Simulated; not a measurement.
# GdS (antiNiAs structure)

Level of theory: DFT, PBE+U (U_eff = 6 eV on Gd 4f), scalar-relativistic, collinear spin; plane waves to 420 eV with PAW datasets, Γ-centred 8×8×4 mesh, 0.05 eV Gaussian smearing. The datasets are the program's generated set soft_2.

```
CELL_PARAMETERS angstrom
3.86301 0.00000 0.00000
-1.93151 3.34547 0.00000
0.00000 0.00000 6.91321
ATOMIC_POSITIONS crystal
Gd 0.33333 0.66667 0.25000
Gd 0.66667 0.33333 0.75000
S 0.00000 0.00000 0.00000
S 0.00000 0.00000 0.50000
```

This is a trial structure: such lanthanide and actinide compounds mostly take the rock-salt structure.

Magnetic state: antiferromagnetic, site spin moments Gd -7.18, 7.18 μB.

The geometry was relaxed with PBE+U to a residual pressure of -0.1 GPa and stays fixed; the gap of the first row includes a band path, the others are on their meshes. A negative pressure means that the level wants a smaller cell.

```
                        level  k-mesh  gap (eV)  P (GPa)  largest spin moment (μB)  f electrons (Löwdin)
PBE+U (U_eff = 6 eV on Gd 4f)   8×8×4     metal     -0.1                      7.18                  7.03
```

Task: One more run on this cell gave a gap of zero (metallic), a pressure of -0.2 GPa, a largest spin moment of 7.17 μB. Which level was it?
A. PBE+U (U_eff = 7 eV on Gd 4f) (8×8×4)
B. PBE+U (U_eff = 5 eV on Gd 4f) (8×8×4)
C. HSE06 (6×6×4)
D. PBE+U (U_eff = 6 eV on Gd 4f) with spin–orbit coupling, moments started along [001] (8×8×4)

Result: B.

Task: One more run on this cell gave a gap of zero (metallic), a pressure of -1.0 GPa, a largest spin moment of 7.21 μB. Which level was it?
A. HSE06 (6×6×4)
B. PBE+U (U_eff = 6 eV on Gd 4f) with spin–orbit coupling, moments started along [001] (8×8×4)
C. PBE+U (U_eff = 7 eV on Gd 4f) (8×8×4)
D. PBE+U (U_eff = 5 eV on Gd 4f) (8×8×4)

Result: A.

The levels offered and not asked for:
```
                                                                              level  k-mesh  gap (eV)  P (GPa)  largest spin moment (μB)  f electrons (Löwdin)
                                                      PBE+U (U_eff = 7 eV on Gd 4f)   8×8×4     metal      0.0                      7.19                  7.03
PBE+U (U_eff = 6 eV on Gd 4f) with spin–orbit coupling, moments started along [001]   8×8×4     metal     -0.2                      6.84                  7.03
```

**Why the levels differ.**

From U = 5 to 7 eV on Gd the pressure goes from -0.2 to 0.0 GPa, the crystal stays metallic, and the largest spin moment goes from 7.17 to 7.19 μB.

Site moments are integrated over atomic spheres, and over Gaussian weights of 0.5 Å with spin–orbit coupling, which catches less, so rows with and without it don't compare exactly; the coupling itself also lowers spin moments.

The run wasn't fully tested for a lower electronic state.

The hybrid's mesh is coarser. The hybrid's pressure is less tightly converged. Pressures are a third of the stress tensor's trace.

Time and hardware: 5 of the runs behind this (inputs of 4 atoms) took 8.6 s to 2.8 min of wall time each (median 62 s), on 2 threads of Arm Neoverse V2. Among them: PBE+U single point (2 runs), 8.6 to 8.8 s each; PBE+U single point with spin-orbit coupling, 62 s; HSE06 single point, 2.8 min. Launch command: `dft run input.yaml --threads 2 --pin off --max-ram 2662MiB --backend cpu --events-out ev --progress --plain --runs-dir out`. This isn't a like-for-like benchmark. The hosts were shared, and the program was a development build.
